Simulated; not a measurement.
**Calculated with an electronic-structure code: VF2, settings compared**

The command:

```bash
dft run input.yaml --threads 1 --pin off --max-ram 2560MiB --backend cpu --events-out ev --progress --plain --runs-dir out
```

Input:

```yaml
crystal:
  lattice:
    - [4.94670559, 0.0, 0.0]
    - [0.0, 4.94670559, 0.0]
    - [0.0, 0.0, 3.25172521]
  atoms:
    - { symbol: V, position: [0.0, 0.0, 0.0], spin: 2.3 }
    - { symbol: V, position: [0.5, 0.5, 0.5], spin: 2.3 }
    - { symbol: F, position: [0.304, 0.304, 0.0] }
    - { symbol: F, position: [0.696, 0.696, 0.0] }
    - { symbol: F, position: [0.804, 0.196, 0.5] }
    - { symbol: F, position: [0.196, 0.804, 0.5] }
kpoints:
  mp_grid: { grid: [4, 4, 6], shift: [0, 0, 0] }
magnetization:
  spin_polarized: true
scf:
  occupations: { method: fermi_dirac, width: 0.0102 }
hamiltonian:
  pseudopotentials: { kind: paw }
  xc: r2scan
basis:
  ecutwfc: 500
output:
  forces: true
  stress: true
  eigenvalues: true
  write_density: true
  write_potential: true
  elf: true
  volumetric_format: npy
```

Origin of the cell: a known structure type with other elements, at an estimated volume, so it need not be a known compound.

Output of this run (shortened):

```
Pseudopotentials: kind: paw
Pseudopotential: V, paw, valence charge 13, recommended cutoff 500 eV (meta_gga), V.paw
Pseudopotential: F, paw, valence charge 7, recommended cutoff 500 eV (meta_gga), F.paw
Functional definition: r2SCAN
  exchange = r2scan_x(k0 = k0, k1 = k1, a1 = a1)
  correlation = r2scan_c
Crystal: 6 atoms, lattice volume = 79.569 Å³
Basis set: ecut = 500 eV, 1967 PW (Γ), exchange–correlation on 160×160×96 points (64 copies of the dense FFT grid, shifted against one another)
Bands: 36, of which v1, the nominal top of the filled ones, is band 27 counted from 1 (26 counted from 0)
Symmetry: 16 space group operations
Space group: P42/mnm (ITA 136), of the structure as read, at distance tolerance 4.3e-5 Å
[… 9 lines left out …]
Initial density: superposition of atomic densities (chi_scale 0.1, normalization cell, long waves kept (reshape's long-wave potential 0.01 eV rms))
Starting moments: Σ|m| = 4.6 μB on 2 of 6 sites
Functional: x = r2scan, c = r2scan; τ floored in thin density (d = 2e-4 eV/Å³)
SCF iter   1: F=—  HF=-9082.710861 eV  Δρ=1.54e-1  dr2=3.34e1  dr2_τ=2.61e-1  dr2_m=2.47e0  M=6.000 μB ∫|m|=6.135 μB
SCF iter   2: F=—  HF=-9079.623566 eV  Δρ=4.92e-2  dr2=7.38e0  dr2_τ=8.21e-2  dr2_m=5.73e-2  M=6.000 μB ∫|m|=6.041 μB  defer=73  κ⁻¹=1.0e0(r=1)
SCF iter   3: F=—  HF=-9079.495697 eV  Δρ=2.43e-2  dr2=1.67e0  dr2_τ=1.37e-2  dr2_m=1.19e-2  M=6.000 μB ∫|m|=6.030 μB  defer=81  κ⁻¹=5.1e-2(r=2)
SCF iter   4: F=—  HF=-9079.631510 eV  Δρ=1.31e-2  dr2=4.14e-1  dr2_τ=6.09e-3  dr2_m=8.72e-4  M=6.000 μB ∫|m|=6.035 μB  defer=78  κ⁻¹=6.8e-3(r=3)
SCF iter   5: F=—  HF=-9079.635339 eV  Δρ=6.01e-3  dr2=7.64e-2  dr2_τ=1.85e-3  dr2_m=5.97e-4  M=6.000 μB ∫|m|=6.043 μB  defer=78  κ⁻¹=7.0e-4(r=4)
[… 6 lines left out …]
SCF iter  12: F=—  HF=-9079.674404 eV  Δρ=4.71e-5  dr2=2.61e-6  dr2_τ=1.30e-7  dr2_m=1.70e-8  M=6.000 μB ∫|m|=6.039 μB  defer=78  κ⁻¹=6.5e-5(r=6)
SCF iter  13: F=—  HF=-9079.674415 eV  Δρ=1.45e-5  dr2=5.40e-7  dr2_τ=7.39e-9  dr2_m=7.79e-9  M=6.000 μB ∫|m|=6.039 μB  defer=78  κ⁻¹=1.6e-5(r=7)
SCF iter  14: F=—  HF=-9079.674415 eV  Δρ=7.82e-6  dr2=2.10e-7  dr2_τ=2.17e-9  dr2_m=6.25e-10  M=6.000 μB ∫|m|=6.039 μB  defer=78  κ⁻¹=3.7e-6(r=8)
SCF iter  15: F=—  HF=-9079.674415 eV  Δρ=2.69e-6  dr2=1.23e-8  dr2_τ=3.55e-10  dr2_m=8.21e-10  M=6.000 μB ∫|m|=6.039 μB  defer=78  κ⁻¹=7.3e-7(r=8)
SCF iter  16: F=-9079.674415 eV  HF=-9079.674415 eV  Δρ=1.51e-6  dr2=2.42e-9  dr2_τ=1.28e-10  dr2_m=9.25e-11  M=6.000 μB ∫|m|=6.039 μB
SCF 1 converged in 16 iterations: F = -9079.674415 eV  dr2 = 2.42e-9
this state was not tested for a lower state beside it, because the mixer in use, unlike msr1, does not test its closes by its own steps (another_mixer; see scf.mixing.algorithm and scf.lower_state_search)
SCF converged after 16 iterations
Magnetization: 6.0000 μB (30.0000 up, 24.0000 down)
Absolute magnetization: 6.0316 μB (∫|ρ↑−ρ↓|, with the PAW one-centre terms)
Spin contamination: 0.0068 ħ² per cell (⟨S²⟩ above its minimum at these occupations)
Per-site moments (μB) at R_I (Å): [(2.328320, 0.877261), (2.328320, 0.877261), (0.029121, 0.877261), (0.029121, 0.877261), (0.029121, 0.877261), (0.029121, 0.877261)]
Free energy (F): -9079.674415 eV
Harris-Foulkes:  -9079.674415 eV  (|F-HF|=7.30e-9)
Internal energy: -9079.674415 eV  (E = F + TS)
E sigma→0 (E₀):  -9079.674415 eV
Fermi energy:    8.611580 eV
--- Per-component energies (eV) ---
  E_band       = -690.223087
  E_kinetic    = 1497.759743
  E_local      = -5083.689417  (includes V_loc(G=0)·N_el)
  E_nonlocal   = 219.039657
  E_hartree    = 2073.816111
  E_xc         = -565.184298
  E_vxc        = -825.594014  (∫ρ·V_xc dr)
  E_paw        = -3067.570365  (= ΣΔE_a)
  E_vpaw       = -704.108972  (= ΣTr[D̂ρ^β])
  E_aug_tail   = 0.005073  (compensation charges beyond the density's cutoff)
  E_vtau       = 58.731673  (kinetic-family band-sum trace: ∫τ·v_τ [+ j·A + Jᵃ·Aᵃ] dr)
  E_ewald      = -4153.193791
  E_core_change = -0.657128  (= ΣΔE_core)
  E_smearing   = -0.000000  (= −TS)
[… 4 lines left out …]
  atom   2  V      0.000000     0.000000     0.000000
  atom   3  F      0.070462     0.070462     0.000000
  atom   4  F     -0.070462    -0.070462     0.000000
  atom   5  F      0.070462    -0.070462     0.000000
  atom   6  F     -0.070462     0.070462     0.000000
  max |Σ_I F_I| component: 6.94e-17 eV/Å
--- Stress (GPa, compression-positive) ---
       -6.644524       0.000000       0.000000
        0.000000      -6.644524       0.000000
        0.000000       0.000000      -5.352485
  P = ⅓ Tr σ = -6.2138 GPa (-62.138 kbar)
```

The same input was run again with these changes:

1. `basis.ecutwfc` 500 → "250 eV"; `kpoints.mp_grid.grid` [4, 4, 6] → [3, 3, 4]; `crystal.symmetry` default → { detect: false }
2. `scf.initial_density.chi_scale` default → 0.1
3. `hamiltonian.pseudopotentials` { kind: paw } → { kind: nc }
4. `hamiltonian.xc` r2scan → gga; `scf.max_iter` default → 80

```tsv
run	end	SCF iterations	P (GPa)	max force component (eV/Å)	moment (μB)	ΔE(σ→0) (meV/atom)
base	converged	16	-6.21	0.070	6.00	0
1	converged	23	-10.60	0.114	6.00	2276.13
2	converged	16	-6.21	0.070	6.00	0.00
3	converged	15	-5.19	0.155	6.00	–
4	input refused	0	–	–	–	–
```

Energies are compared only where functional, datasets, charge and starting cell are the same.

Not properties of the system: run 1 (too coarse or loose: `basis.ecutwfc` = "250 eV", `kpoints.mp_grid.grid` = [3, 3, 4]).

Caveats of the base run: one start, so the magnetic state may not be the lowest.

Run 1: the cutoff lies below the datasets' advice.
Run 3: the cutoff lies below the datasets' advice.

The base run ran for 28 s of wall time on 1 CPU thread(s) of a shared host, from the program's own first density.
